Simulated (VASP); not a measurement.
Crystal: Re (an interface model).

```
Re
1.0
     2.77576    0.00000    0.00000
    -1.38788    2.40388    0.00000
     0.00000    0.00000   26.88679
Re
12
Cartesian
  0.0000 0.0000 26.8838
  0.0000 1.6026 2.2524
  0.0000 0.0000 4.4693
  0.0000 1.6026 6.7247
  1.3879 0.8013 8.9593
  0.0000 0.0000 11.2146
  1.3879 0.8013 13.4316
  0.0000 0.0000 15.6869
  0.0000 1.6026 17.9216
  1.3879 0.8013 20.1769
  0.0000 1.6026 22.3939
  1.3879 0.8013 24.6492
```

The cell was built by a generator and needn't be a form met in nature.

Base run:

| Quantity | Value |
| --- | --- |
| Program | VASP 6.6.1 |
| Functional | PBE |
| Potentials or basis | VASP PAW PBE potentials, release 64 (Re) |
| Cutoff | 520 eV |
| k mesh | 19 × 19 × 3 |
| Occupations | methfessel-paxton, width 0.1 eV |
| Spin | no spin polarisation |

Its results: band gap on the k mesh none (metal or under the smearing width); pressure -0.2 GPa; largest force 0.008 eV/Å.

Problem. The run is repeated on the same cell with these changes: k mesh from 19 × 19 × 3 to 6 × 6 × 1. What comes out?

Solution. Band gap on the k mesh none (metal or under the smearing width); pressure 0.2 GPa; largest force 0.226 eV/Å.

Caveats: some runs use coarse meshes.

Run times: of two timed runs behind this (PBE single point; inputs of 12 atoms), the shorter took 31 s of wall time and the longer 4.8 min, on 8 MPI ranks of Intel Xeon 6975P-C (Granite Rapids). Launch command: `mpirun -np 8 vasp_std > vasp.out`. The hosts were shared with other jobs.
